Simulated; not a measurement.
The calculation used an electronic-structure code, DFT PBE, scalar-relativistic, plane waves, PAW. Settings: cutoff 420 eV, Γ-centred meshes spaced at most about 0.3 Å⁻¹, and about 0.25 Å⁻¹ or finer for metals (2π included), Gaussian smearing. No spin polarisation.

Each guess is relaxed in cell and atoms at zero pressure, on a coarse mesh first where it starts far from rest and then on a converged one. The steps can't lower the symmetry of the start, but it can rise. Energies are static (0 K, no zero-point motion).

Two unrelaxed guesses for Os2W:

A.

```xyz
3
Lattice="0.0000 2.6800 2.6800 2.6800 0.0000 2.6800 2.6800 2.6800 0.0000" Properties=species:S:1:pos:R:3 pbc="T T T"
Os    1.3400    1.3400    1.3400
Os    4.0200    4.0200    4.0200
W     0.0000    0.0000    0.0000
```

B.

```xyz
3
Lattice="0.0000 2.9902 2.9902 2.9902 0.0000 2.9902 2.9902 2.9902 0.0000" Properties=species:S:1:pos:R:3 pbc="T T T"
Os    1.4951    1.4951    1.4951
Os    4.4853    4.4853    4.4853
W     0.0000    0.0000    0.0000
```

Question: Where do they end, and which end is lower?

Answer: Both fall into one structure. A: Fm-3m at 12.8 Å³/atom → Fm-3m (fluorite type) at 17.7 Å³/atom; B: Fm-3m at 17.8 Å³/atom → Fm-3m (fluorite type) at 17.7 Å³/atom. Conventional cell: a = 5.965 Å. Os has 4 W at 2.58 Å and 6 Os at 2.98 Å; around W lie 8 Os at 2.58 Å.

```
Os W
1.0
     0.00000    2.98248    2.98248
     2.98248    0.00000    2.98248
     2.98248    2.98248    0.00000
Os W
2 1
Direct
  0.25000 0.25000 0.25000
  0.75000 0.75000 0.75000
  0.00000 0.00000 0.00000
```

Ends held by symmetry can be saddle points. This end isn't the lowest form computed: that has space group P6/mmm (No. 191) and lies 0.47 eV/atom below it. Even the lowest of the cells shown lies +0.64 eV/atom against the elements. These runs have no spin–orbit coupling, which can matter for Os and W.

Some candidate types were left out of the draw beforehand, so a known form may be missing.
